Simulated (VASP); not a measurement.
# In2Se (Fm-3m) in VASP: further runs, part 2 of 2

VASP 6.6.1. The steps go on from the part before.

## 4. Single point, PBE

This run uses another cell than the first one, of 34.42 Å³/atom, 1.820 times its volume.

Contents of INCAR:

```
ALGO = Normal
EDIFF = 1E-6
ENCUT = 520
GGA = PE
ISIF = 2
ISMEAR = 0
LASPH = T
LCHARG = F
LREAL = F
LWAVE = F
NBANDS = 23
NELM = 100
PREC = Accurate
SIGMA = 0.05
```

Contents of KPOINTS:

```
k-points
0
Gamma
  4 4 4
```

Contents of POSCAR:

```
In2Se
1.0
    0.0000000000      3.7234769481      3.7234769481
    3.7234769481      0.0000000000      3.7234769481
    3.7234769481      3.7234769481      0.0000000000
Se In
1 2
Direct
    0.0000000000      0.0000000000      0.0000000000
    0.2500000000      0.2500000000      0.2500000000
    0.7500000000      0.7500000000      0.7500000000
```

Potentials or basis: VASP PAW PBE potentials, release 64 (Se, In_d).

The run is started by

```sh
$ cat potpaw_PBE.64/Se/POTCAR potpaw_PBE.64/In_d/POTCAR > POTCAR
$ mpirun -np 1 vasp_std > vasp.out
```

OUTCAR:

```text
EDIFF = 1E-6
   ENCUT = 520
   GGA = PE
   ISIF = 2
   ISMEAR = 0
   LASPH = T
   LREAL = F
   NELM = 100
   PREC = Accurate

 ion  position               nearest neighbor table
   1  0.000  0.000  0.000-   3 3.22   3 3.22   3 3.22   2 3.22   3 3.22   2 3.22   2 3.22   2 3.22

   2  0.250  0.250  0.250-   1 3.22   1 3.22   1 3.22   1 3.22   3 3.72   3 3.72   3 3.72   3 3.72
                             3 3.72   3 3.72
   3  0.750  0.750  0.750-   1 3.22   1 3.22   1 3.22   1 3.22   2 3.72   2 3.72   2 3.72   2 3.72
                             2 3.72   2 3.72

  LATTYP: Found a face centered cubic cell.
 ALAT       =     7.4469538962

  Lattice vectors:

 A1 = (   0.0000000000,   3.7234769481,   3.7234769481)
 A2 = (   3.7234769481,   0.0000000000,   3.7234769481)
 A3 = (   3.7234769481,   3.7234769481,   0.0000000000)

Analysis of symmetry for initial positions (statically):
=====================================================================
 Subroutine PRICEL returns:
 Original cell was already a primitive cell.

 Routine SETGRP: Setting up the symmetry group for a
 face centered cubic supercell.

 Subroutine GETGRP returns: Found 48 space group operations
 (whereof 48 operations were pure point group operations)
 out of a pool of 48 trial point group operations.

The static configuration has the point symmetry O_h .

Analysis of symmetry for dynamics (positions and initial velocities):
=====================================================================
 Subroutine PRICEL returns:
 Original cell was already a primitive cell.

 Routine SETGRP: Setting up the symmetry group for a
 face centered cubic supercell.

 Subroutine GETGRP returns: Found 48 space group operations
 (whereof 48 operations were pure point group operations)
 out of a pool of 48 trial point group operations.

The dynamic configuration has the point symmetry O_h .
[... 99 lines left out ...]
   ISMEAR =     0;   SIGMA  =   0.05  broadening in eV -4-tet -1-fermi 0-gaus
   EFERMI_NEDOS =   21; number of points for ismear=-14 and -15
   IALGO  =     38    algorithm
   IMIX   =      4    mixing-type and parameters
     AMIX     =   0.40;   BMIX     =  1.00
     AMIX_MAG =   1.60;   BMIX_MAG =  1.00
  volume/ion in A,a.u.               =      34.42       232.25
  Fermi-wavevector in a.u.,A,eV,Ry     =   1.107897  2.093622 16.700285  1.227436
  Thomas-Fermi vector in A             =   2.244417
   LORBIT       =      0    0 simple, 1 ext, 2 COOP (PROOUT), +10 PAW based schemes
   GGA     = PE    functional components
   LHFCALC =     F    Hartree Fock is set to
   AEXX    =    0.0000 exact exchange contribution
   IVDW    =     0    specifies the selected vdW correction
   LEPSILON=     F    determine dielectric tensor
   LRPA    =     F    only Hartree local field effects (RPA)
 non-spin polarized calculation
 Gauss-broadening in eV      SIGMA  =   0.05
  energy-cutoff  :      520.00
  volume of cell :      103.25
 maximum number of plane-waves:      2788
   NGX = 19   NGY = 19   NGZ = 19

 number of electron      32.0000007 magnetization

 Free energy of the ion-electron system (eV)
  ---------------------------------------------------
  ext. energy  EPLUGINS =         0.00000000
  ---------------------------------------------------
  free energy    TOTEN  =        -8.97570561 eV

  energy without entropy =       -8.97559906  energy(sigma->0) =       -8.97565233

 E-fermi :   4.2443     XC(G=0):  -8.4531

 val. band max:        4.1504475621   @ k =   0.5000   0.0000   0.0000
 cond. band min:       4.3428043709   @ k =  -0.2500   0.5000   0.2500
 fundamental gap:      0.1923568088
 Fermi energy:         4.2442560935

 k-point     1 :       0.0000    0.0000    0.0000
  band No.  band energies     occupation
      1     -10.6449      2.00000
      2     -10.6449      2.00000
      3     -10.5979      2.00000
      4     -10.5979      2.00000
      5     -10.5979      2.00000
      6     -10.5066      2.00000
[... 197 lines left out ...]
     22      10.0576      0.00000
     23      11.1644      0.00000

------------------------ aborting loop because EDIFF is reached ----------------------------------------

  FORCE on cell =-STRESS in cart. coord.  units (eV):
  Direction    XX          YY          ZZ          XY          YZ          ZX
  --------------------------------------------------------------------------------------
  -------------------------------------------------------------------------------------
  Total        0.0280208      0.0280208      0.0280208      0.0000000     -0.0000000     -0.0000000
  in kB        0.4348258      0.4348258      0.4348258      0.0000000     -0.0000000     -0.0000000
  external PRESSURE =       0.4348258 kB  Pullay stress =       0.0000000 kB

 VOLUME and BASIS-vectors are now :
 -----------------------------------------------------------------------------
  energy-cutoff  :      520.00
  volume of cell :      103.25
      direct lattice vectors                 reciprocal lattice vectors
     0.000000000  3.723476948  3.723476948    -0.134283093  0.134283093  0.134283093
     3.723476948  0.000000000  3.723476948     0.134283093 -0.134283093  0.134283093
     3.723476948  3.723476948  0.000000000     0.134283093  0.134283093 -0.134283093

 POSITION                                       TOTAL-FORCE (eV/Angst)
 -----------------------------------------------------------------------------------
      0.00000      0.00000      0.00000         0.000000     -0.000000     -0.000000
      1.86174      1.86174      1.86174         0.000000      0.000000      0.000000
      5.58522      5.58522      5.58522        -0.000000     -0.000000     -0.000000
 -----------------------------------------------------------------------------------
    total drift:                                0.000000     -0.000000      0.000000

  FREE ENERGIE OF THE ION-ELECTRON SYSTEM (eV)
  ---------------------------------------------------
  free  energy   TOTEN  =        -8.9757056051 eV

  energy  without entropy=       -8.9755990618  energy(sigma->0) =       -8.97565233
```

OSZICAR:

```text
N       E                     dE             d eps       ncg     rms          rms(c)
DAV:   1     0.251324171554E+03    0.25132E+03   -0.15071E+04   368   0.154E+03
DAV:   2     0.144146590826E+02   -0.23691E+03   -0.22911E+03   375   0.376E+02
DAV:   3    -0.846140278668E+01   -0.22876E+02   -0.21899E+02   482   0.124E+02
DAV:   4    -0.935136697696E+01   -0.88996E+00   -0.88891E+00   396   0.270E+01
DAV:   5    -0.939403328471E+01   -0.42666E-01   -0.42663E-01   601   0.540E+00    0.358E+00
DAV:   6    -0.896911966045E+01    0.42491E+00   -0.44252E-01   535   0.838E+00    0.205E+00
DAV:   7    -0.897432963420E+01   -0.52100E-02   -0.18467E-01   411   0.161E+00    0.101E+00
DAV:   8    -0.897532432776E+01   -0.99469E-03   -0.15744E-02   481   0.117E+00    0.230E-01
DAV:   9    -0.897495413869E+01    0.37019E-03   -0.39216E-03   492   0.585E-01    0.117E-01
DAV:  10    -0.897543958740E+01   -0.48545E-03   -0.92627E-04   396   0.161E-01    0.440E-02
DAV:  11    -0.897568430440E+01   -0.24472E-03   -0.36264E-04   437   0.773E-02    0.168E-02
DAV:  12    -0.897569959973E+01   -0.15295E-04   -0.22659E-05   413   0.349E-02    0.849E-03
DAV:  13    -0.897570518230E+01   -0.55826E-05   -0.10230E-05   311   0.179E-02    0.425E-03
DAV:  14    -0.897570560507E+01   -0.42276E-06   -0.13294E-06   367   0.123E-02
   1 F= -.89757056E+01 E0= -.89756523E+01  d E =-.106543E-03
```

stdout:

```text
POSCAR found type information on POSCAR SeIn
 POSCAR found :  2 types and       3 ions
 scaLAPACK will be used
 LDA part: xc-table for (Slater+PW92), standard interpolation
 POSCAR, INCAR and KPOINTS ok, starting setup
 FFT: planning ... GRIDC
 FFT: planning ... GRID_SOFT
 FFT: planning ... GRID
 WAVECAR not read
 entering main loop
```

It took 22 s on 1 thread of AMD EPYC 7R43 (Zen 3), shared host; peak memory 0.2 GiB.

What came out:

```
Free energy            : -8.9757 eV
Pressure               : 0.0 GPa
Band gap on the k mesh : 0.19 eV, indirect (least direct gap 1.10 eV)
```

Caveat: spin-orbit coupling is left out, which moves the levels of the heavy elements. A k mesh can miss the band edges.

## 5. Summary

| cell | k mesh | mesh quality | gap on the mesh (eV) | pressure (GPa) |
| --- | --- | --- | --- | --- |
| Fm-3m, 18.91 Å³/atom | 6 × 6 × 6 | not flagged | none | 47.1 |
| Fm-3m, 27.53 Å³/atom | 4 × 4 × 4 | coarse | none | 7.8 |
| Fm-3m, 34.42 Å³/atom | 4 × 4 × 4 | not flagged | 0.19 | 0.0 |

Alike in all rows: task single point; level PBE; potentials or basis VASP PAW PBE potentials, release 64 (Se, In_d); no spin polarisation; cutoff (eV) 520; smearing gaussian 0.05 eV.

Caveats: some runs use coarse meshes; the pressure on the cell as given is tens of GPa (some runs); spin-orbit coupling is left out, which moves the levels of the heavy elements (some runs).

Absolute energies hang on the potentials; compare differences alone.
